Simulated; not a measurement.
# Sn₅H polymorphs, one row open

Theory: DFT PBE, scalar-relativistic, plane waves, PAW. All cells share a 420 eV cutoff and Γ-centred k meshes spaced about 0.3 Å⁻¹ or finer (0.25 for metals, 2π included). No spin polarisation.

Temperature and zero-point effects are left out. Rows are sorted by volume; energies count from the lowest form computed. Coordination counts Sn atoms around H (those within 1.25 times the shortest such distance or 1.15 times the sum of covalent radii, 1.27 where that leaves under three; the shortest distance is added where it exceeds 1.18 times the sum of covalent radii). The table shows 5 of 6 forms computed.

```csv
row,form,source,atoms,coordination,V (Å³/atom),gap on mesh (eV),ΔE (meV/atom)
1,I4/mmm,invented,6,H 6,23.9,0,144
2,R-3m,invented,6,H 2,24.1,0,119
3,P-6m2,invented,6,H 6 from 2.5 Å,24.4,0,?
4,R3m,invented,6,H 1,24.9,0,115
5,P-3m1,invented,12,H 1,33.4,0.09,0
```

The cell of row 3:

```
CELL_PARAMETERS angstrom
3.29370 0.00000 0.00000
-1.64685 2.85242 0.00000
0.00000 0.00000 15.57446
ATOMIC_POSITIONS crystal
Sn 0.00000 0.00000 0.39814
Sn 0.00000 0.00000 0.60186
Sn 0.00000 0.00000 0.00000
Sn 0.00000 0.00000 0.80425
Sn 0.00000 0.00000 0.19575
H 0.33333 0.66667 0.50000
```

Problem. How far above the lowest form does the open row lie?

Solution. 151 meV/atom, which puts it above row 1, the highest in the table. Counting Sn atoms around H, row 3 has H 6 from 2.5 Å and the lowest form (row 5) has H 1.

An observed structure of this formula, if there is one, may be missing.

The k mesh leaves some 4 meV/atom of noise in the energy of each metallic cell. Weakly bound directions are ill-defined at this level, which has no dispersion term (P-3m1), and this can change margins and order among such cells. Kohn–Sham gaps at this level usually fall short of measured ones. With hydrogen, zero-point motion can shift such differences by 10 meV/atom or more. Cells relaxed within their symmetry can be saddle points. Some types were kept out of the candidates beforehand, so the set may lack a known form.

Timing: 11 of the runs behind this (PBE cell relaxation; inputs of 6 to 12 atoms) took 22 s to 9.7 min of wall time each (median 76 s), on one thread of Arm Neoverse V2. Launch command: `dft run input.yaml --threads 1 --pin off --max-ram 2560MiB --backend cpu --events-out ev --progress --plain --runs-dir out`. The hosts were shared, so the times are rough. The program was a development build.
